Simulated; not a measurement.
The calculation used DFT PBE, scalar-relativistic, plane waves, PAW. Settings: cutoff 420 eV, Γ-centred meshes spaced at most about 0.3 Å⁻¹, and about 0.25 Å⁻¹ or finer for metals (2π included), Gaussian smearing. Spin is collinear in cells that carry moments; the others ran without spin or lost their moments.

All energies are static (0 K, no zero-point motion).

Compare these two cells of Na3Ti2O, each relaxed at this level.

A. (parallel moments up to 0.5 μB)

```xyz
6
Lattice="2.7588 0.0000 0.0000 0.0000 2.7588 0.0000 0.0000 0.0000 14.8919" Properties=species:S:1:pos:R:3 pbc="T T T"
Na    1.3794    1.3794    1.2917
Na    1.3794    1.3794    7.4459
Na    1.3794    1.3794   13.6002
Ti    0.0000    0.0000    4.5008
Ti    0.0000    0.0000   10.3910
O     0.0000    0.0000    0.0000
```

B. (no moments)

```xyz
6
Lattice="6.6849 0.0000 0.0000 -3.3424 5.7893 0.0000 0.0000 0.0000 5.7266" Properties=species:S:1:pos:R:3 pbc="T T T"
Na    3.3424    0.0000    0.0000
Na   -1.6712    2.8946    0.0000
Na    1.6712    2.8946    0.0000
Ti    0.0000    0.0000    1.0371
Ti    0.0000    0.0000    4.6895
O     0.0000    0.0000    2.8633
```

Task: Which form is favoured at zero pressure, and by what margin per atom?

Result: B is lower, by 56 meV/atom. A has space group P4/mmm (No. 123), 18.9 Å³/atom and no gap on its mesh; B has space group P6/mmm (No. 191), 36.9 Å³/atom and no gap. Counting Na or Ti atoms around O (for each partner element, those within 1.25 times its shortest distance or 1.15 times the sum of covalent radii, where it is the nearest in units of that sum or under 1.3), A has O 8 and B has O 2. Their magnetic states differ too. The lower one is the more open, so pressure narrows the difference. Even the lower one lies +0.05 eV/atom against the reference forms of the elements (uncorrected), a margin that errors in the energy of the gaseous reference can exceed. In A, Na on a site of symmetry 4mm is surrounded by 4 O at 2.34 Å, 1 Na at 2.58 Å and 4 Na at 2.76 Å; around Ti lie 4 Ti at 2.76 Å and 4 Na at 3.53 Å; around O lie 8 Na at 2.34 Å and 4 O at 2.76 Å; 1 more site not described. In B, Na is surrounded by 4 Na at 3.34 Å, 4 Ti at 3.50 Å and 4 O at 4.40 Å; Ti has 1 O at 1.83 Å, 1 Ti at 2.07 Å and 6 Na at 3.50 Å; around O lie 2 Ti at 1.83 Å, 2 Ti at 3.90 Å and 12 Na at 4.40 Å. Both come from invented guesses.

The magnetic state reached may not be the lowest. Cells relaxed within their symmetry can be saddle points. Some structure types and database cells were kept out of the candidates from the start, so a known form may be missing.
